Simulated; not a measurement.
## Calculated with an electronic-structure code: CaCu4As2, single run

Input:

```yaml
crystal:
  lattice:
    - [2.053665, 3.557047, 0.0]
    - [-2.053665, 3.557047, 0.0]
    - [0.0, -2.371365, 7.639389]
  atoms:
    - { symbol: Ca, position: [0.0, 0.0, 0.0] }
    - { symbol: As, position: [0.2474, 0.2474, 0.7422] }
    - { symbol: As, position: [0.7526, 0.7526, 0.2578] }
    - { symbol: Cu, position: [0.1434, 0.1434, 0.4302] }
    - { symbol: Cu, position: [0.8566, 0.8566, 0.5698] }
    - { symbol: Cu, position: [0.4385, 0.4385, 0.3155] }
    - { symbol: Cu, position: [0.5615, 0.5615, 0.6845] }
  symmetry: { tolerance: 0.0003 }
kpoints:
  mp_grid: { grid: [5, 5, 5], shift: [0, 0, 0] }
magnetization:
  spin_polarized: false
scf:
  occupations: { method: tetrahedron_uncorrected }
  convergence: { dr2_threshold: 1.0e-06 }
hamiltonian:
  pseudopotentials: { kind: paw }
  xc: r2scan
  hubbard:
    projectors: all-electron-ortho-atomic
    sites: [{ species: Cu, l: d, u_eff: 1.85 }]
basis:
  ecutwfc: 420
output:
  forces: true
  stress: true
  eigenvalues: true
  write_density: true
  write_potential: true
  elf: true
  volumetric_format: npy
```

The command:

```bash
dft run input.yaml --threads 1 --pin off --max-ram 2560MiB --backend cpu --events-out ev --progress --plain --runs-dir out
```

Origin of the cell: a known structure type with other elements, at an estimated volume, so it need not be a known compound.

Output (shortened):

```
Warning: crystal.lattice misses the space group found at crystal.symmetry.tolerance 3.0e-4 in a digit that the deck types, which is why this is a warning: making the lattice exact moves one o […]
Warning: basis.ecutwfc = 420 eV is below the records' recommended 500 eV, and the density's cutoff is lower with it unless basis.ecutrho_ratio is high enough to keep the records' density cuto […]
Warning: scf.convergence.dr2_threshold = 1e-6 eV is looser than this run's default, which is 1e-7 eV or tighter. The error in the forces grows as the threshold's square root, so leave the key […]
Warning: output.stress: scf.convergence.dr2_threshold = 1e-6 eV is looser than the 7e-10 eV advised for a printed stress (1e-10 eV for each atom of the cell: 7). What an SCF threshold leaves […]
Ca: projections on atomic orbitals take those of the free atom [Ne] 3s2 3p6 4s2, of charge +0.00 (hamiltonian.pseudopotentials.projection_atoms); the dataset's partial waves leave at most 2.9 […]
As: projections on atomic orbitals take those of the free atom [Ar] 3d10 4s2 4p3, of charge +0.00 (hamiltonian.pseudopotentials.projection_atoms); the dataset's partial waves leave at most 1. […]
Cu: projections on atomic orbitals take those of the free atom [Ne] 3s2 3p6 3d10 4s1, of charge +0.00 (hamiltonian.pseudopotentials.projection_atoms); the dataset's partial waves leave at mos […]
band count auto-derived: 71 (N_el = 116.0; filled up to band 58; 70 by the electrons, moments and atoms)
Pseudopotentials: kind: paw
Pseudopotential: Ca, paw, valence charge 10, recommended cutoff 500 eV (meta_gga), Ca.paw
Pseudopotential: As, paw, valence charge 15, recommended cutoff 500 eV (meta_gga), As.paw
Pseudopotential: Cu, paw, valence charge 19, recommended cutoff 500 eV (meta_gga), Cu.paw
Functional definition: r2SCAN
[… 19 lines left out …]
Initial density: superposition of atomic densities (chi_scale 0.1, normalization cell, long waves of neutral atoms under a Hubbard term (reshape's long-wave potential 0.18 eV rms, cloud 3.08 Å wide))
Functional: x = r2scan, c = r2scan; τ floored in thin density (d = 2e-4 eV/Å³)
SCF iter   1: F=—  HF=-38081.849842 eV  Δρ=1.57e-1  dr2=4.41e1  dr2_τ=2.82e-1  defer=34
SCF iter   2: F=—  HF=-38079.935213 eV  Δρ=9.44e-2  dr2=4.78e0  dr2_τ=2.35e-1  defer=89
SCF iter   3: F=—  HF=-38078.078402 eV  Δρ=3.21e-2  dr2=3.40e0  dr2_τ=1.72e-2  defer=101
SCF iter   4: F=—  HF=-38077.856359 eV  Δρ=1.40e-2  dr2=1.12e0  dr2_τ=3.00e-3  defer=96
SCF iter   5: F=—  HF=-38077.776678 eV  Δρ=1.07e-2  dr2=1.69e-1  dr2_τ=1.27e-3  defer=96
SCF iter   6: F=—  HF=-38077.775328 eV  Δρ=1.22e-2  dr2=1.23e-1  dr2_τ=1.36e-3  defer=99
SCF iter   7: F=—  HF=-38077.747964 eV  Δρ=1.55e-3  dr2=8.29e-3  dr2_τ=9.35e-5  defer=99
SCF iter   8: F=—  HF=-38077.749775 eV  Δρ=2.19e-3  dr2=4.53e-3  dr2_τ=4.06e-5  defer=99
SCF iter   9: F=—  HF=-38077.749428 eV  Δρ=4.94e-4  dr2=5.98e-4  dr2_τ=1.02e-5  defer=99
SCF iter  10: F=—  HF=-38077.749346 eV  Δρ=2.02e-4  dr2=3.76e-5  dr2_τ=1.05e-6  defer=99
SCF iter  11: F=—  HF=-38077.749349 eV  Δρ=6.69e-5  dr2=4.77e-6  dr2_τ=1.56e-7  defer=99
SCF iter  12: F=—  HF=-38077.749352 eV  Δρ=6.55e-5  dr2=3.07e-6  dr2_τ=4.00e-8
SCF iter  13: F=-38077.749351 eV  HF=-38077.749351 eV  Δρ=1.99e-5  dr2=4.58e-7  dr2_τ=4.68e-9
SCF 1 converged in 13 iterations: F = -38077.749351 eV  dr2 = 4.58e-7
SCF converged after 13 iterations
Free energy (F): -38077.749351 eV
Harris-Foulkes:  -38077.749351 eV  (|F-HF|=2.61e-7)
Internal energy: -38077.748203 eV  (E = F + TS)
E sigma→0 (E₀):  -38077.749351 eV
Entropy (-TS):   -0.001148 eV (-0.164 meV/atom)
Fermi energy:    13.681332 eV
--- Per-component energies (eV) ---
  E_band       = -2307.106574
  E_kinetic    = 1691.511221
  E_local      = -28250.105818  (includes V_loc(G=0)·N_el)
  E_nonlocal   = 331.859812
  E_hartree    = 13195.044689
  E_xc         = -620.483716
  E_vxc        = -860.841679  (∫ρ·V_xc dr)
  E_hubbard    = 0.606639  (on-site DFT+U / exact-exchange correction)
  E_vhub       = -35.167717  (the Hubbard potential's part of the band-sum identity)
  E_paw        = -11296.324546  (= ΣΔE_a)
  E_vpaw       = -1630.454630  (= ΣTr[D̂ρ^β])
  E_aug_tail   = 0.001101  (compensation charges beyond the density's cutoff)
  E_vtau       = 55.886263  (kinetic-family band-sum trace: ∫τ·v_τ [+ j·A + Jᵃ·Aᵃ] dr)
  E_ewald      = -13125.517672
  E_core_change = -4.339913  (= ΣΔE_core)
  E_smearing   = -0.001148  (= −TS)
  Σ components = -38077.749351   (vs F -38077.749351, Δ=0.00e0)
--- Forces (eV/Å), atoms counted from 1 ---
  atom   1  Ca     0.000000     0.000000     0.000000
  atom   2  As     0.000000    -0.000000     0.949627
  atom   3  As    -0.000000     0.000000    -0.949627
  atom   4  Cu     0.000000     0.000000    -0.162961
  atom   5  Cu    -0.000000    -0.000000     0.162961
  atom   6  Cu     0.000000     0.000000    -0.053171
  atom   7  Cu    -0.000000    -0.000000     0.053171
  max |Σ_I F_I| component: 4.97e-17 eV/Å
--- Stress (GPa, compression-positive) ---
        2.654539       0.000000       0.000000
        0.000000       2.654539       0.000000
        0.000000       0.000000       1.197641
  P = ⅓ Tr σ = 2.1689 GPa (21.689 kbar)
Occupation matrices written to <dir>
```

Caveats: no moments, though an odd count or open d shells may carry them; the SCF threshold is loose for forces; the SCF threshold is looser than advised for a stress; the cutoff lies below the datasets' advice; the k mesh is coarse if the cell is a metal.

Time: 28 s on 1 thread of Arm Neoverse V2, with other jobs on the host, peak memory 0.72 GiB, from the program's own first density.
